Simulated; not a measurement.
Is this GaFeO3 structure a true minimum?

It was reached by relaxing an invented guess, and it needn't be the stable form of this composition.

Level of theory: DFT PBE, scalar-relativistic, plane waves, PAW. Settings: cutoff 420 eV, Γ-centred mesh 6×6×6 on the computed 10-atom cell, Gaussian smearing of 0.02 eV; collinear spin from starting moments 0.0 0.0 -3.9 3.9 0.0 0.0 0.0 0.0 0.0 0.0 μB.

The cell below (10 atoms, space group R3c (No. 161)) is relaxed within its symmetry.

```yaml
crystal:
  lattice:
    - [2.53420, 1.46312, 4.56355]
    - [-2.53420, 1.46312, 4.56355]
    - [0.00000, -2.92625, 4.56355]
  atoms:
    - { symbol: Ga, position: [0.14526, 0.14526, 0.14526] }
    - { symbol: Ga, position: [0.64526, 0.64526, 0.64526] }
    - { symbol: Fe, position: [0.35648, 0.35648, 0.35648] }
    - { symbol: Fe, position: [0.85648, 0.85648, 0.85648] }
    - { symbol: O, position: [0.94460, 0.25111, 0.55256] }
    - { symbol: O, position: [0.25111, 0.55256, 0.94460] }
    - { symbol: O, position: [0.44460, 0.05256, 0.75111] }
    - { symbol: O, position: [0.75111, 0.44460, 0.05256] }
    - { symbol: O, position: [0.05256, 0.75111, 0.44460] }
    - { symbol: O, position: [0.55256, 0.94460, 0.25111] }
```

For the test it was strained at random (σ = 1.5 % a component), the atoms were moved at random (σ = 0.10 Å), and all was relaxed again on a coarse 4×4×4 mesh (in the run’s order of axes) with 0.10 eV smearing, with no symmetry imposed.

No Hubbard U is applied to the 3d shell of Fe. The magnetic state reached may not be the lowest.

Task: What happens?

Result: It returns, within 1 meV/atom of the unmoved cell on that mesh and with the same symmetry when read at 0.1 Å (Cc at 0.01 Å, so small strains and shifts remain). So it is stable against the distortions that fit this cell and that this random move excites. Modes that don't fit the cell aren't tested.

Wall-clock times with 10 atoms in the input, where recorded: PBE single point, 17 s; PBE cell relaxation (2 runs), 2.3 to 2.7 min each. They ran on 4 threads of Intel Xeon at 2.5 GHz (Skylake/Cascade Lake). Launch command: `dft run input.yaml --threads 4 --pin off --max-ram 8192MiB --backend cpu --events-out ev --progress --plain --runs-dir out`. The times give a sense of scale, and aren't a controlled comparison. The hosts were shared, so the times are rough. The program was a development build.
